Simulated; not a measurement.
All numbers below come from DFT PBE, scalar-relativistic, plane waves, PAW, and for the lanthanide a 4f-in-core norm-conserving potential. Settings: cutoff 690 eV, Γ-centred meshes spaced at most about 0.3 Å⁻¹, and about 0.25 Å⁻¹ or finer for metals (2π included), Gaussian smearing. No spin polarisation in the final relaxations.

These are static total energies at zero pressure. All come from trial cells, and lower structures may exist.

Problem. These unrelaxed guesses for TmH2W are each relaxed within their symmetry. Order them by the energy at which they end, lowest first.
1.

```
Tm H W
1.0
     2.84832    0.00000    0.00000
    -1.42416    2.46672    0.00000
     0.00000    0.00000    7.58556
Tm H W
1 2 1
Direct
  0.00000 0.00000 0.50000
  0.66667 0.33333 0.67589
  0.66667 0.33333 0.32411
  0.66667 0.33333 0.00000
```

2.

```
Tm H W
1.0
     3.78464    0.00000    0.00000
     0.00000    3.78464    0.00000
     0.00000    0.00000    3.78464
Tm H W
1 2 1
Direct
  0.50000 0.50000 0.00000
  0.00000 0.50000 0.50000
  0.50000 0.00000 0.50000
  0.00000 0.00000 0.00000
```

3.

```
Tm H W
1.0
     3.39521    0.00000    0.00000
    -1.69761    2.94034    0.00000
     0.00000    0.00000    5.96873
Tm H W
1 2 1
Direct
  0.00000 0.00000 0.50000
  0.33333 0.66667 0.00000
  0.66667 0.33333 0.00000
  0.00000 0.00000 0.00000
```

4.

```
Tm H W
1.0
     2.87439    0.00000    0.00000
    -1.43719    2.48929    0.00000
     0.00000    0.00000    7.52899
Tm H W
1 2 1
Direct
  0.33333 0.66667 0.00000
  0.33333 0.66667 0.67895
  0.33333 0.66667 0.32105
  0.66667 0.33333 0.50000
```

Solution. 1 (ends in P-6m2, 0 meV/atom), 4 (ends in P-6m2, 80 meV/atom), 3 (ends in P6/mmm, 0.37 eV/atom), 2 (ends in P4/mmm, 0.50 eV/atom). Even the lowest end lies +0.18 eV/atom against the elements.

These runs have no spin–orbit coupling, which can matter for W. With hydrogen, zero-point motion can shift such differences by 10 meV/atom or more. Cells relaxed within their symmetry can be saddle points. Some candidate types were left out of the draw beforehand, so a known form may be missing.

The lanthanide is trivalent by construction, without f bands, f moments or other valences. The reference runs of the other elements, and any phases without the lanthanide, used 420 eV, which shifts energies against them by under 10 meV/atom. The lanthanide's reference is the lowest of its hcp, dhcp and fcc cells.

Time and hardware: 4 of the runs behind this (PBE cell relaxation; inputs of 4 atoms) took 3.2 to 7.7 min of wall time each, on one thread of AMD EPYC (Zen 3). Launch command: `dft run input.yaml --threads 1 --pin off --max-ram 2560MiB --backend cpu --events-out ev --progress --plain --runs-dir out`. The hosts were shared, and the program was a development build.
